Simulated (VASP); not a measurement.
Input of a VASP 6.6.1 run:

INCAR

```
  PREC = Accurate
  ENCUT = 520
  EDIFF = 1E-6
  ISMEAR = 0
  SIGMA = 0.1
  LREAL = False
  LASPH = True
  NELM = 60
  ALGO = Fast
  ISIF = 2
  LWAVE = False
  LCHARG = False
  GGA = PE
  NBANDS = 30
```

The input KPOINTS:

```
Automatic mesh
0
Gamma
  10 10 10
```

Contents of POSCAR:

```
In3Sb
1.0
   -3.0891280343      3.0891280343      3.0891280343
    3.0891280343     -3.0891280343      3.0891280343
    3.0891280343      3.0891280343     -3.0891280343
In Sb
3 1
Direct
    0.0000000000      0.5000000000      0.5000000000
    0.5000000000      0.0000000000      0.5000000000
    0.5000000000      0.5000000000      0.0000000000
    0.0000000000      0.0000000000      0.0000000000
```

Potentials or basis: VASP PAW PBE potentials, release 64 (In_d, Sb).

Run with:

```console
$ cat potpaw_PBE.64/In_d/POTCAR potpaw_PBE.64/Sb/POTCAR > POTCAR
$ mpirun -np 1 vasp_std > vasp.out
```

Task: Predict the pressure.

Result: 0.0 GPa.

Task: What does it give for the band gap on the k mesh?

Result: None (metal or under the smearing width).

Spin-orbit coupling is left out, which matters for the levels of Sb.

Time and hardware: the PBE single point behind this (4 atoms in its input) needed 1.9 min on one MPI rank of AMD EPYC 9R45 (Zen 5). The host was shared with other jobs, which can slow a run.
